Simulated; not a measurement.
The calculation used an electronic-structure code, DFT PBE, scalar-relativistic, plane waves, PAW. All cells share a 420 eV cutoff and Γ-centred k meshes spaced about 0.3 Å⁻¹ or finer (0.25 for metals, 2π included). No spin polarisation.

These are static total energies at zero pressure.

Two forms of Hf3H4 were relaxed alike.

1. Space group P-3m1 (No. 164), trigonal, a = 3.290 Å, c = 8.245 Å. Hf on a site of symmetry 3m is surrounded by 4 H at 2.09–2.17 Å and 3 Hf at 3.09 Å; Hf on a site of symmetry -3m has 8 H at 2.03–2.04 Å; H on its first site is surrounded by 3 Hf at 2.04 Å, 1 Hf at 2.17 Å and 6 H at 2.30–2.40 Å; H on its second site has 4 Hf at 2.03–2.09 Å and 3 H at 2.30 Å.

2. Space group P-3m1 (No. 164), trigonal, a = 3.318 Å, c = 8.129 Å. Hf on a site of symmetry 3m is surrounded by 5 H at 2.01–2.05 Å; around Hf on a site of symmetry -3m lie 6 H at 2.02 Å; H on its first site is surrounded by 4 Hf at 2.01–2.02 Å and 3 H at 2.32 Å; H on its second site is surrounded by 4 Hf at 2.05 Å and 3 H at 2.32 Å.

Problem. Which form is favoured at zero pressure, and by what margin per atom?

Solution. Cell 1 is lower, by 12 meV/atom. Cell 1 has space group P-3m1 (No. 164), 11.0 Å³/atom and no gap on its mesh; cell 2 has space group P-3m1 (No. 164), 11.1 Å³/atom and no gap. Counting H atoms around Hf (those within 1.25 times the shortest such distance or 1.15 times the sum of covalent radii, 1.27 where that leaves under three; a slash parts the counts of unlike sites), cell 1 has Hf 4/8 and cell 2 has Hf 5/6. Both come from trial cells of a structure search.

For metals, differences of a few meV/atom aren't resolved. These runs have no spin–orbit coupling, which can matter for Hf. With hydrogen, zero-point motion can shift such differences by 10 meV/atom or more. With atoms moved at random, cell 1 came back. Cell 2 had no clear such test and can be a saddle point.

Run times: of two of the runs behind this (PBE cell relaxation; inputs of 7 atoms), the shorter needed 76 s of wall time and the longer 95 s, on one thread of Arm Neoverse V1. Launch command: `dft run input.yaml --threads 1 --pin off --max-ram 2560MiB --backend cpu --events-out ev --progress --plain --runs-dir out`. The hosts were shared, and the program was a development build.
